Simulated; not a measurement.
# CaCrF₆, relaxation

Input:

```yaml
crystal:
  lattice:
    - [2.704239, 4.678439, 0.002373]
    - [-2.713595, 4.683841, 0.007592]
    - [-0.001496, -3.115673, 4.782487]
  atoms:
    - { symbol: Cr, position: [0.005689, 0.993477, 0.957577] }
    - { symbol: Ca, position: [0.485607, 0.538769, 0.48262] }
    - { symbol: F, position: [0.211467, 0.59647, 0.753477] }
    - { symbol: F, position: [0.942067, 0.21939, 0.799276] }
    - { symbol: F, position: [0.627412, 0.955482, 0.786934] }
    - { symbol: F, position: [0.782292, 0.349954, 0.205487] }
    - { symbol: F, position: [0.115966, 0.7985, 0.273284] }
    - { symbol: F, position: [0.377069, 0.095267, 0.265221] }
kpoints:
  mp_grid: { grid: [4, 4, 4], shift: [0.5, 0.5, 0.5] }
magnetization:
  spin_polarized: true
scf:
  occupations: { method: gaussian, width: 0.0472 }
  lower_state_search: "off"
hamiltonian:
  pseudopotentials: { kind: paw }
  xc: r2scan
  hubbard:
    projectors: all-electron-ortho-atomic
    sites: [{ species: Cr, l: d, u_eff: 2.47 }]
basis:
  ecutwfc: 500
  fft_grid_basis: typed
relax:
  max_steps: 80
  cell: { p_target: 0.0 }
output:
  forces: true
  stress: true
  eigenvalues: true
  bader: false
  populations: true
  elf: true
  write_potential: true
  volumetric_format: npy
  dos:
    e_range: [-12, 8]
    de: 0.05
    projected: { site_lists: { Ca: [Ca], Cr: [Cr], F: [F] } }
checkpoint:
  read: saved_state
```

The command:

```bash
dft run input.yaml --threads 2 --pin off --max-ram 4096MiB --backend cpu --events-out ev --progress --plain --runs-dir out
```

Origin of the cell: a strained cell with displaced atoms, so it need not be a known compound.

The saved state is a converged single point of the same cell, with its larger moments on Cr1 up.

Steps («new basis» is an SCF on plane waves selected anew at the same cell):

```csv
step,ΔF (meV/atom),max force component (eV/Å),P (GPa),volume (Å³),SCF iterations,step was
1,0.0,4.541,-6.65,121.38,12,accepted
2,-165.5,2.788,-3.67,116.24,19,accepted
3,-195.3,2.649,7.96,107.94,25,accepted
4,-241.0,0.421,1.18,116.19,19,accepted
5,-247.0,0.020,-0.32,118.17,16,accepted
6,-247.5,0.027,-0.22,117.12,9,accepted
7,-248.2,0.019,0.07,114.29,13,accepted
8,-248.3,0.004,0.00,113.79,12,accepted
9,-248.3,0.001,0.00,113.58,14,accepted
10,-247.5,0.001,0.04,113.58,7,new basis
```

Step 1, with forces in eV/Å:

```xyz
8
Lattice="2.704 4.678 0.002 -2.714 4.684 0.008 -0.001 -3.116 4.782" Properties=species:S:1:pos:R:3:forces:R:3 pbc="T T T" step=1
Cr   -2.682    1.696    4.587    0.925   -3.244    4.541
Ca   -0.150    3.292    2.313    1.752   -0.376    0.436
F    -1.048    1.436    3.609   -1.899    0.854    0.931
F     1.951    2.945    3.826   -0.794    1.707   -1.445
F    -0.897    4.959    3.772    1.366    0.699    0.029
F     1.166    4.659    0.987    1.190    0.170   -0.571
F    -1.854    3.431    1.313   -1.916    0.910   -2.187
F     0.761    1.384    1.270   -0.624   -0.720   -1.734
```

Step 2, with forces in eV/Å:

```xyz
8
Lattice="2.670 4.571 0.011 -2.692 4.584 0.025 -0.005 -3.033 4.724" Properties=species:S:1:pos:R:3:forces:R:3 pbc="T T T" step=2
Cr   -2.714    1.660    4.666    1.461   -2.267    2.788
Ca   -0.121    3.164    2.240    0.909   -0.271    0.727
F    -1.135    1.526    3.700   -0.832    0.526    0.274
F     1.903    2.891    3.771   -0.691    1.062   -1.118
F    -0.755    4.804    3.732    0.352    0.509    0.067
F     1.136    4.586    1.059    0.855    0.090   -0.474
F    -1.884    3.322    1.201   -1.438    0.994   -1.388
F     0.776    1.385    1.154   -0.616   -0.643   -0.877
```

Step 3, with forces in eV/Å:

```xyz
8
Lattice="2.621 4.411 0.017 -2.604 4.401 0.041 -0.026 -2.908 4.669" Properties=species:S:1:pos:R:3:forces:R:3 pbc="T T T" step=3
Cr   -2.623    1.551    4.747   -1.235    0.748   -2.649
Ca   -0.095    3.011    2.236    0.492   -0.118    1.081
F    -1.127    1.556    3.754    0.748    0.192   -0.731
F     1.853    2.782    3.639   -0.468    0.330   -0.456
F    -0.654    4.590    3.738   -0.370   -0.207   -0.489
F     1.187    4.428    1.115   -1.018    0.237    0.455
F    -1.912    3.270    1.077    1.207   -2.376    1.845
F     0.709    1.318    1.063    0.643    1.193    0.945
```

Step 4, with forces in eV/Å:

```xyz
8
Lattice="2.758 4.468 0.090 -2.654 4.407 0.069 -0.015 -2.877 4.787" Properties=species:S:1:pos:R:3:forces:R:3 pbc="T T T" step=4
Cr   -2.667    1.580    4.869   -0.246    0.083   -0.421
Ca    0.014    3.054    2.442    0.135   -0.061    0.298
F    -1.194    1.753    3.806   -0.008   -0.091   -0.061
F     1.829    2.834    3.856    0.084   -0.131    0.007
F    -0.514    4.673    3.903   -0.080    0.185   -0.040
F     1.318    4.333    1.205   -0.115    0.197   -0.063
F    -1.771    3.273    1.112    0.168   -0.320    0.197
F     0.632    1.374    1.097    0.062    0.138    0.083
```

Step 5, with forces in eV/Å:

```xyz
8
Lattice="2.707 4.606 0.024 -2.681 4.591 0.044 -0.026 -3.031 4.747" Properties=species:S:1:pos:R:3:forces:R:3 pbc="T T T" step=5
Cr   -2.707    1.606    4.805   -0.009   -0.007    0.004
Ca   -0.001    3.130    2.422   -0.002   -0.006    0.004
F    -1.222    1.755    3.747    0.020    0.018    0.001
F     1.816    2.829    3.723    0.007    0.010    0.016
F    -0.607    4.859    3.757   -0.003    0.000   -0.002
F     1.225    4.500    1.100   -0.017    0.000   -0.017
F    -1.813    3.427    1.115   -0.005   -0.012    0.001
F     0.605    1.398    1.089    0.010   -0.003   -0.006
```

Step 6, with forces in eV/Å:

```xyz
8
Lattice="2.698 4.613 0.015 -2.672 4.599 0.023 -0.016 -3.051 4.722" Properties=species:S:1:pos:R:3:forces:R:3 pbc="T T T" step=6
Cr   -2.688    1.593    4.760    0.000    0.016   -0.002
Ca    0.005    3.126    2.395    0.003    0.000    0.000
F    -1.193    1.741    3.717   -0.020   -0.022   -0.009
F     1.832    2.836    3.697    0.016   -0.027    0.011
F    -0.610    4.866    3.696    0.006    0.020    0.002
F     1.203    4.512    1.073    0.019    0.017    0.008
F    -1.821    3.415    1.090   -0.016    0.021   -0.003
F     0.619    1.386    1.094   -0.007   -0.024   -0.006
```

Step 7, with forces in eV/Å:

```xyz
8
Lattice="2.618 4.567 -0.012 -2.636 4.578 -0.006 0.001 -3.058 4.763" Properties=species:S:1:pos:R:3:forces:R:3 pbc="T T T" step=7
Cr   -2.635    1.565    4.771    0.000   -0.001    0.000
Ca   -0.008    3.089    2.387    0.001    0.000    0.000
F    -1.150    1.657    3.710   -0.013   -0.013   -0.002
F     1.800    2.800    3.705    0.019   -0.005    0.002
F    -0.680    4.803    3.697   -0.008    0.012   -0.002
F     1.133    4.521    1.064    0.012    0.013    0.002
F    -1.816    3.378    1.068   -0.019    0.005   -0.002
F     0.663    1.375    1.077    0.008   -0.011    0.002
```

Step 10, with forces in eV/Å:

```xyz
8
Lattice="2.624 4.548 -0.001 -2.626 4.549 -0.001 0.001 -3.034 4.757" Properties=species:S:1:pos:R:3:forces:R:3 pbc="T T T" step=10
Cr   -2.625    1.560    4.770    0.000    0.000    0.001
Ca    0.000    3.077    2.392    0.000    0.000    0.000
F    -1.140    1.632    3.706    0.000    0.000    0.000
F     1.820    2.810    3.707    0.000    0.000    0.000
F    -0.681    4.786    3.707    0.000    0.001    0.000
F     1.140    4.521    1.077    0.000    0.000    0.000
F    -1.820    3.344    1.076    0.000    0.000    0.000
F     0.681    1.368    1.076   -0.001   -0.001    0.000
```

```
Free energy lowered by                                  : 247.5 meV/atom
Volume change                                           : -6.43 %
Final pressure                                          : 0.04 GPa
Relaxation steps listed                                 : 10
Gap on the mesh                                         : 1.64 eV
Site moments at the end (small spheres, which read low) : Cr1 +1.7 μB
Total moment                                            : 2.00 μB
```

Caveats: the magnetic state was chosen at the start cell and may not be the lowest after relaxing.

It ran for 12 min on 2 threads of Arm Neoverse V2, on a shared host, peak memory 0.94 GiB, from a saved density.
